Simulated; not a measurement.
Geometry optimisation: input, command and trajectory.

```yaml
crystal:
  lattice:
    - [2.3555891, 2.3555891, 4.7111782]
    - [-2.3555891, -2.3555891, 4.7111782]
    - [7.0667673, -4.7111782, 2.3555891]
  atoms:
    - { symbol: "N", position: [0.5767808159, 0.8729104921, 0.5987213593] }
    - { symbol: "N", position: [0.4720548536, 0.374969248, 0.7978030908] }
    - { symbol: "N", position: [0.9708252221, 0.8735202966, 0.8004025328] }
    - { symbol: "N", position: [0.3718441177, 0.8746863412, 0.0045581] }
    - { symbol: "N", position: [0.7716518667, 0.8717623166, 0.2052763599] }
    - { symbol: "N", position: [0.681781469, 0.3743558949, 0.3965036986] }
    - { symbol: "N", position: [0.1755247228, 0.8790747127, 0.4036613968] }
    - { symbol: "N", position: [0.0784358209, 0.3738517438, 0.60043632] }
    - { symbol: "N", position: [0.8782670243, 0.3786390472, 0.0004224485] }
    - { symbol: "N", position: [0.2776682431, 0.3754916261, 0.1986110625] }
    - { symbol: Al, position: [0.2064016174, 0.0005326313, 0.5961610991] }
    - { symbol: Al, position: [0.5945325386, 0.0025291681, 0.8019240249] }
    - { symbol: Al, position: [0.2986359362, 0.505491379, 0.399264993] }
    - { symbol: Al, position: [0.7955695088, 0.0025441549, 0.400814605] }
    - { symbol: Al, position: [0.7009724773, 0.5027478525, 0.5961155492] }
    - { symbol: Tl, position: [0.0995049439, 0.503343912, 0.7987635016] }
    - { symbol: Tl, position: [0.0074552892, 0.9926794665, 0.0001582827] }
    - { symbol: Tl, position: [0.398535364, 0.0042135508, 0.2000609731] }
    - { symbol: Tl, position: [0.4943726682, 0.5005022451, 0.0011234757] }
    - { symbol: Tl, position: [0.9024388835, 0.4963916127, 0.2047874646] }
  symmetry: { detect: false }
basis:
  ecutwfc: 420
kpoints:
  mp_grid: { grid: [3, 3, 2], shift: [0.0, 0.0, 0.5] }
hamiltonian:
  xc: pbe
scf:
  occupations: { method: gaussian, width: 0.1 }
  lower_state_search: "off"
output:
  forces: true
  stress: true
  eigenvalues: true
relax:
  adjacent_minimum: "off"
  f_tol: 0.04
  max_steps: 50
  cell: { stress_tol: 0.3 }
```

```bash
dft run input.yaml --threads 4 --pin off --max-ram 9216MiB --backend cpu --events-out ev --progress --plain --runs-dir out
```

Computed with DFT PBE, scalar-relativistic, plane waves, PAW.

Of 8 frames 7 are shown, positions in Å and forces in eV/Å; the SCF threshold varies from step to step. Steps run on the plane waves of an earlier cell, with a Pulay correction in the pressure. The basis is chosen afresh for the last frame, the zero of the energies, and at times for earlier ones too; energy and pressure can step there, also at an unchanged geometry. Here that happened at step 6 (-3 meV/atom, 0.3 GPa); frames between the last choice of the basis and such a step carry an error that grows, as the cell changes, to that size.

```xyz
20
Lattice="2.3556 2.3556 4.7112 -2.3556 -2.3556 4.7112 7.0668 -4.7112 2.3556" Properties=species:S:1:pos:R:3:forces:R:3 pbc="T T T" step=1 free_energy_over_end_meV_per_atom=418.44 pressure_GPa=20.81
N     3.5335   -3.5182    8.2401    0.0529   -0.2725   -0.1246
N     5.8666   -3.5299    5.8698    0.5358    5.6094    0.5527
N     5.8855   -3.5416   10.5745   -5.7515   -0.6388    0.6074
N    -1.1523   -1.2060    5.8834   -2.6473    3.4267    3.3838
N     1.2148   -1.2029    8.2260    2.1998   -2.4286    3.4184
N     3.5262   -1.1438    5.9097    3.4920   -3.9005   -3.8733
N     1.1953   -3.5590    5.9193    2.4537   -2.3542   -3.0459
N     3.5473   -3.5246    3.5452   -3.2851    3.1276   -3.0978
N     1.1799    1.1749    5.9225    0.2650   -0.1210   -0.6150
N     1.1731   -1.1661    3.5450    3.0685   -3.1870    3.1083
Al    4.6979   -2.3237    2.3792   -0.0641   -0.5522   -0.3052
Al    7.0615   -2.3835    4.7019   -0.1159    0.4915    0.3331
Al    2.3342   -2.3683    4.7289    0.4062   -0.0689   -0.1671
Al    4.7005   -0.0203    4.7042    0.3219   -0.0149    0.0859
Al    4.6795   -2.3415    7.0751    0.5072    0.1787   -0.2165
Tl    4.6934   -4.7144    4.7217   -0.2640    0.2586   -0.5556
Tl   -2.3197   -2.3215    4.7122   -1.2551   -1.2902   -0.5529
Tl    2.3426   -0.0137    2.3687    0.9212   -0.1717    0.1093
Tl   -0.0065   -0.0197    4.6897   -0.0053    1.6161    0.7058
Tl    2.4037   -0.0083    7.0725   -0.8361    0.2917    0.2493
20
Lattice="2.4153 2.4166 4.8261 -2.4112 -2.4097 4.8206 7.2309 -4.8147 2.4113" Properties=species:S:1:pos:R:3:forces:R:3 pbc="T T T" step=2 free_energy_over_end_meV_per_atom=93.55 pressure_GPa=1.09
N     3.6157   -3.6020    8.3898    0.0609   -0.1161    0.0166
N     5.9952   -3.4296    6.0149   -0.0378    2.1562    0.2722
N     5.8493   -3.5987   10.8379   -2.2671    0.0856    0.2966
N    -1.2748   -1.1342    6.1382   -1.3353    1.5068    1.7171
N     1.3325   -1.3143    8.5419    1.0785   -1.0318    1.6507
N     3.7208   -1.2844    5.9364    1.1484   -1.5934   -1.2212
N     1.3111   -3.7170    5.9501    0.9281   -0.7797   -1.0972
N     3.5261   -3.5051    3.5093   -1.2920    1.0673   -1.0019
N     1.2110    1.2118    6.0958    0.1658   -0.0548    0.4551
N     1.2885   -1.2818    3.7313    1.1970   -1.3893    1.6050
Al    4.7925   -2.3612    2.4261   -0.1414   -0.5298   -0.4990
Al    7.1672   -2.3545    4.8228    0.0146    0.0877    0.1972
Al    2.4377   -2.4571    4.8441    0.1912    0.0879   -0.4615
Al    4.8893   -0.0757    4.8224    0.1200    0.0693   -0.0320
Al    4.7851   -2.3819    7.2474    0.4690    0.2637   -0.5767
Tl    4.7306   -4.7477    4.8273   -0.0833    0.2234    0.0383
Tl   -2.4164   -2.3686    4.8168   -0.0666   -0.2432   -0.5798
Tl    2.4565   -0.0475    2.4245    0.2437   -0.0720   -0.3758
Tl   -0.0235    0.0288    4.8151   -0.2433    0.2145   -0.3491
Tl    2.5165   -0.0733    7.2310   -0.1506    0.0476   -0.0546
20
Lattice="2.3398 2.3489 4.7423 -2.3486 -2.3385 4.7415 7.3924 -5.0466 2.3592" Properties=species:S:1:pos:R:3:forces:R:3 pbc="T T T" step=3 free_energy_over_end_meV_per_atom=13.18 pressure_GPa=0.06
N     3.7253   -3.7224    8.2230   -0.0643    0.0274    0.1216
N     6.0637   -3.5118    5.9564    0.0841    0.8216    0.0217
N     5.8497   -3.7117   10.7075   -0.8313   -0.1335   -0.0382
N    -1.3663   -0.9858    6.1689   -0.1539    0.3042    0.4715
N     1.4262   -1.4484    8.5131    0.2908   -0.1745    0.4776
N     3.8426   -1.5238    5.7720    0.4606   -0.5013   -0.3761
N     1.4977   -3.8248    5.7790    0.1969   -0.2158   -0.2721
N     3.5493   -3.5533    3.3750   -0.3932    0.3788   -0.3550
N     1.1933    1.1638    6.1161   -0.0236    0.0367    0.0949
N     1.3910   -1.3638    3.7793    0.3192   -0.5133    0.4802
Al    4.8511   -2.5079    2.3516    0.0839   -0.1713   -0.1271
Al    7.1829   -2.4962    4.7520    0.1124   -0.1105    0.1263
Al    2.5602   -2.5654    4.7245   -0.0704    0.1766   -0.1738
Al    4.9643   -0.2869    4.7267   -0.0359    0.0600   -0.0571
Al    4.8622   -2.5222    7.0946    0.1290   -0.0205   -0.2168
Tl    4.8239   -4.8295    4.6773    0.2403   -0.1607    0.0396
Tl   -2.3719   -2.2934    4.6683    0.1038   -0.1537   -0.1240
Tl    2.4881   -0.1502    2.2847   -0.1418    0.2160   -0.0895
Tl   -0.0544    0.0612    4.6786   -0.0597   -0.0866   -0.0724
Tl    2.5988   -0.2430    7.0692   -0.2471    0.2204    0.0697
20
Lattice="2.3765 2.3776 4.7417 -2.3773 -2.3755 4.7411 7.3144 -4.9365 2.3690" Properties=species:S:1:pos:R:3:forces:R:3 pbc="T T T" step=4 free_energy_over_end_meV_per_atom=3.16 pressure_GPa=0.54
N     3.6783   -3.6750    8.2076    0.0156   -0.0024   -0.0156
N     6.0356   -3.3781    5.9512   -0.0224    0.0241    0.0044
N     5.7525   -3.6485   10.6959   -0.0010   -0.0029    0.0170
N    -1.3842   -0.9969    6.2026    0.0655   -0.0376   -0.0919
N     1.4306   -1.4405    8.5484   -0.0648    0.0959   -0.0432
N     3.8417   -1.4928    5.7315    0.1178   -0.1512   -0.0259
N     1.4546   -3.8086    5.7543    0.0721   -0.0433   -0.0312
N     3.4795   -3.4846    3.3324   -0.0421    0.0290    0.0026
N     1.2031    1.1788    6.1143   -0.0047   -0.0008   -0.0279
N     1.3836   -1.3782    3.8085   -0.1083    0.0723   -0.0824
Al    4.8114   -2.4423    2.3418   -0.1112    0.0280    0.0233
Al    7.1420   -2.3853    4.7525   -0.0604    0.0371    0.0462
Al    2.5392   -2.5395    4.7151   -0.0114   -0.0146    0.1032
Al    4.9758   -0.2265    4.7244    0.0644   -0.0301    0.1350
Al    4.8323   -2.4495    7.0789   -0.0022    0.0925    0.0299
Tl    4.7538   -4.7509    4.7212   -0.0126    0.0342    0.0211
Tl   -2.4007   -2.3317    4.6923   -0.0026   -0.0246   -0.0375
Tl    2.4779   -0.1025    2.3241    0.0684   -0.0910   -0.0251
Tl   -0.0642    0.0457    4.7002   -0.0081    0.0107   -0.0318
Tl    2.5878   -0.2092    7.0890    0.0484   -0.0251    0.0295
20
Lattice="2.3759 2.3815 4.7457 -2.3808 -2.3759 4.7454 7.3224 -4.9445 2.3663" Properties=species:S:1:pos:R:3:forces:R:3 pbc="T T T" step=5 free_energy_over_end_meV_per_atom=2.86 pressure_GPa=0.02
N     3.6813   -3.6770    8.2138   -0.0124    0.0097    0.0047
N     6.0363   -3.3743    5.9548    0.0054   -0.0029   -0.0072
N     5.7512   -3.6506   10.7069   -0.0029    0.0019   -0.0106
N    -1.3832   -0.9979    6.2003    0.0208   -0.0154   -0.0107
N     1.4303   -1.4390    8.5532    0.0021    0.0012   -0.0051
N     3.8534   -1.5072    5.7319   -0.0069    0.0173    0.0033
N     1.4650   -3.8187    5.7536   -0.0230    0.0142    0.0071
N     3.4741   -3.4807    3.3386   -0.0076    0.0080   -0.0199
N     1.1980    1.1833    6.1199    0.0021   -0.0048   -0.0037
N     1.3749   -1.3735    3.8034    0.0101   -0.0132    0.0074
Al    4.8086   -2.4467    2.3466    0.0373   -0.0027    0.0190
Al    7.1482   -2.3897    4.7536    0.0058    0.0012   -0.0067
Al    2.5335   -2.5366    4.7228    0.0150    0.0044   -0.0146
Al    4.9838   -0.2289    4.7346    0.0078   -0.0267   -0.0334
Al    4.8370   -2.4453    7.0905   -0.0114   -0.0194    0.0048
Tl    4.7537   -4.7510    4.7262    0.0222   -0.0275    0.0201
Tl   -2.4051   -2.3371    4.6908    0.0042    0.0043    0.0110
Tl    2.4904   -0.1145    2.3187   -0.0254    0.0308    0.0031
Tl   -0.0686    0.0536    4.6972   -0.0135   -0.0015    0.0180
Tl    2.5926   -0.2138    7.0883   -0.0298    0.0211    0.0133
20
Lattice="2.3759 2.3815 4.7457 -2.3808 -2.3759 4.7454 7.3224 -4.9445 2.3663" Properties=species:S:1:pos:R:3:forces:R:3 pbc="T T T" step=6 free_energy_over_end_meV_per_atom=0.06 pressure_GPa=0.30
N     3.6813   -3.6770    8.2138   -0.0119    0.0094    0.0052
N     6.0363   -3.3743    5.9548    0.0070   -0.0055   -0.0070
N     5.7512   -3.6506   10.7069   -0.0002    0.0004   -0.0105
N    -1.3832   -0.9979    6.2003    0.0229   -0.0175   -0.0113
N     1.4303   -1.4390    8.5532   -0.0005    0.0037   -0.0055
N     3.8534   -1.5072    5.7319   -0.0082    0.0184    0.0041
N     1.4650   -3.8187    5.7536   -0.0245    0.0158    0.0078
N     3.4741   -3.4807    3.3386   -0.0065    0.0067   -0.0194
N     1.1980    1.1833    6.1199    0.0024   -0.0050   -0.0041
N     1.3749   -1.3735    3.8034    0.0073   -0.0101    0.0067
Al    4.8086   -2.4467    2.3466    0.0371   -0.0022    0.0195
Al    7.1482   -2.3897    4.7536    0.0046    0.0024   -0.0071
Al    2.5335   -2.5366    4.7228    0.0158    0.0035   -0.0139
Al    4.9838   -0.2289    4.7346    0.0089   -0.0278   -0.0332
Al    4.8370   -2.4453    7.0905   -0.0121   -0.0190    0.0055
Tl    4.7537   -4.7510    4.7262    0.0218   -0.0271    0.0194
Tl   -2.4051   -2.3371    4.6908    0.0045    0.0037    0.0107
Tl    2.4904   -0.1145    2.3187   -0.0257    0.0311    0.0025
Tl   -0.0686    0.0536    4.6972   -0.0132   -0.0015    0.0177
Tl    2.5926   -0.2138    7.0883   -0.0293    0.0206    0.0128
20
Lattice="2.3786 2.3830 4.7423 -2.3826 -2.3786 4.7421 7.3360 -4.9557 2.3659" Properties=species:S:1:pos:R:3:forces:R:3 pbc="T T T" step=8 free_energy_over_end_meV_per_atom=0.00 pressure_GPa=0.00
N     3.6892   -3.6849    8.2092    0.0045   -0.0061   -0.0048
N     6.0482   -3.3831    5.9511    0.0042   -0.0076   -0.0002
N     5.7625   -3.6602   10.6993    0.0091   -0.0055   -0.0009
N    -1.3837   -1.0000    6.1950   -0.0004    0.0004   -0.0014
N     1.4339   -1.4436    8.5475   -0.0095    0.0099   -0.0044
N     3.8594   -1.5098    5.7301   -0.0008   -0.0009   -0.0026
N     1.4678   -3.8243    5.7518    0.0007    0.0016   -0.0038
N     3.4831   -3.4889    3.3364    0.0031   -0.0027    0.0021
N     1.1998    1.1833    6.1146    0.0011   -0.0002    0.0013
N     1.3793   -1.3779    3.8033   -0.0086    0.0093   -0.0056
Al    4.8194   -2.4531    2.3458   -0.0127    0.0066    0.0004
Al    7.1613   -2.3980    4.7499   -0.0083    0.0089    0.0021
Al    2.5409   -2.5425    4.7194    0.0049   -0.0065    0.0072
Al    4.9915   -0.2334    4.7297    0.0081   -0.0057    0.0124
Al    4.8458   -2.4528    7.0855   -0.0060    0.0122    0.0000
Tl    4.7663   -4.7636    4.7249   -0.0076    0.0074   -0.0019
Tl   -2.4074   -2.3401    4.6876    0.0042    0.0000   -0.0018
Tl    2.4911   -0.1138    2.3175    0.0073   -0.0083    0.0017
Tl   -0.0687    0.0528    4.6945   -0.0020   -0.0044   -0.0041
Tl    2.5939   -0.2134    7.0850    0.0087   -0.0082    0.0043
```

The run took 17 s on 4 threads of AMD EPYC 9R45 96-Core Processor (Zen 5), with other jobs on the host, peak memory 0.88 GiB.

The k mesh is coarse. Spin–orbit coupling is left out, which can shift energies with elements as heavy as these.